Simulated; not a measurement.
Method: DFT PBE, scalar-relativistic, plane waves, PAW. Settings: cutoff 420 eV, Γ-centred meshes spaced at most about 0.3 Å⁻¹, and about 0.25 Å⁻¹ or finer for metals (2π included), Gaussian smearing. No spin polarisation in the final relaxations.

All energies are static (0 K, no zero-point motion). All come from trial cells, and lower structures may exist.

Question: These unrelaxed guesses for HfNb2CN2 are each relaxed within their symmetry. Order them by the energy at which they end, lowest first.
1.

```
Hf Nb C N
1.0
     2.73356   -4.73287    0.00000
     2.73356    4.73287    0.00000
     0.00000    0.00000    3.10134
Hf Nb C N
1 2 1 2
Direct
  0.50000 0.50000 0.00000
  0.16696 0.83304 0.00000
  0.83304 0.16696 0.00000
  0.00000 0.00000 0.50000
  0.00000 0.50000 0.50000
  0.50000 0.00000 0.50000
```

2.

```
Hf Nb C N
1.0
     3.16704    0.00000    0.00000
     0.00000    3.16704    0.00000
     0.00000    0.00000    8.67359
Hf Nb C N
1 2 1 2
Cartesian
  1.5835 1.5835 0.0000
  1.5835 0.0000 6.9057
  0.0000 1.5835 1.7679
  0.0000 0.0000 0.0000
  1.5835 0.0000 2.9449
  0.0000 1.5835 5.7287
```

3.

```
Hf Nb C N
1.0
    -1.86009    1.86009    5.41749
     1.86009   -1.86009    5.41749
     1.86009    1.86009   -5.41749
Hf Nb C N
1 2 1 2
Direct
  0.00000 0.00000 0.00000
  0.75000 0.25000 0.50000
  0.25000 0.75000 0.50000
  0.50000 0.50000 0.00000
  0.35573 0.35573 0.00000
  0.64427 0.64427 0.00000
```

Answer: 2 (ends in P-4m2, 0 meV/atom), 1 (ends in Cmmm, 0.31 eV/atom), 3 (ends in I4/mmm, 0.85 eV/atom).

These runs have no spin–orbit coupling, which can matter for Hf. Cells relaxed within their symmetry can be saddle points. Some candidate types were left out of the draw beforehand, so a known form may be missing.

Timing: 3 of the runs behind this (PBE cell relaxation; inputs of 6 atoms) needed 4.1 to 9.2 min of wall time each, on one thread of Arm Neoverse N1. Launch command: `dft run input.yaml --threads 1 --pin off --max-ram 2560MiB --backend cpu --events-out ev --progress --plain --runs-dir out`. The hosts were shared, so the times are rough. The program was a development build.
